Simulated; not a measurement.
What a trial cell of Li₂Hg relaxes into

The calculation used DFT PBE, scalar-relativistic, plane waves, PAW. Cutoff 420 eV, Gaussian smearing, Γ-centred meshes. Cell and atoms relax on a converged mesh. In metals the finer mesh still leaves noise of several meV/atom or more. The steps can't lower the symmetry of their start. No spin polarisation.

The cell of Li₂Hg is invented: ordered superstructure of hcp (P-6m2, No. 187) (sublattice all; occupants of the shared sites, in ratio, Li: 4, Hg: 2). The dimensions are guesses.

```
CELL_PARAMETERS angstrom
3.18238 0.00000 0.00000
-1.59119 2.75602 0.00000
0.00000 0.00000 15.59047
ATOMIC_POSITIONS crystal
Li 0.33333 0.66667 0.83333
Li 0.33333 0.66667 0.16667
Li 0.33333 0.66667 0.50000
Li 0.66667 0.33333 0.00000
Hg 0.66667 0.33333 0.33333
Hg 0.66667 0.33333 0.66667
```

Energies over the elements count from the elements' standard structures at the same level, with no fitted energy shifts. The references include crystalline Hg.

Task: Where does the relaxation end?

Result: The symmetry stays P-6m2 (No. 187). The volume per atom shrinks by 8.3 %, from 22.8 to 20.9 Å³. The shortest distance goes from 3.18 Å (Li–Hg, Hg–Hg and Li–Li) to 2.87 Å (Li–Hg). The ratio c/a of the conventional cell changes by a factor of 0.85. Conventional cell: a = 3.262 Å, c = 13.610 Å. Around Li on a site of symmetry 3m lie 3 Hg at 2.87 Å and 9 Li at 3.09–3.26 Å; Li on a site of symmetry -6m2 has 6 Hg at 2.89 Å and 6 Li at 3.26 Å; around Li on a second site of symmetry -6m2 lie 12 Li at 3.09–3.26 Å; around Hg lie 6 Li at 2.87–2.89 Å and 6 Hg at 3.26 Å.

```cif
data_structure
_symmetry_space_group_name_H-M 'P-6m2'
_symmetry_Int_Tables_number 187
_cell_length_a 3.2615
_cell_length_b 3.2615
_cell_length_c 13.6097
_cell_angle_alpha 90.000
_cell_angle_beta 90.000
_cell_angle_gamma 120.000
_cell_volume 125.38
loop_
_atom_site_label
_atom_site_type_symbol
_atom_site_symmetry_multiplicity
_atom_site_Wyckoff_symbol
_atom_site_fract_x
_atom_site_fract_y
_atom_site_fract_z
_atom_site_occupancy
Li1 Li 2 h 0.33333 0.66667 0.82041 1
Li2 Li 1 d 0.33333 0.66667 0.50000 1
Li3 Li 1 e 0.66667 0.33333 0.00000 1
Hg1 Hg 2 i 0.66667 0.33333 0.33874 1
```

Task: How does it come out in energy, and is it a metal?

Result: The formation energy is −0.17 eV/atom and the gap on the 15×15×4 mesh of the 6-atom cell is 0 eV (a metal).

Whether it is stable depends on the other phases of the system, which aren't compared here.

The last run used Gaussian smearing of 0.10 eV. Spin–orbit coupling, which can matter for Hg, is left out. A structure relaxed within its symmetry needn't be a true minimum.

Wall time of the runs with 6 atoms in the input, where recorded: PBE single point, 1.3 s; PBE cell relaxation (2 runs), 22 to 95 s each. They ran on one thread of AMD EPYC 9R45 (Zen 5). Launch command: `dft run input.yaml --threads 1 --pin off --max-ram 2048MiB --backend cpu --events-out ev --progress --plain --runs-dir out`. Each time covers all that its run computed. The hosts were shared, so the times are rough. The program was a development build.
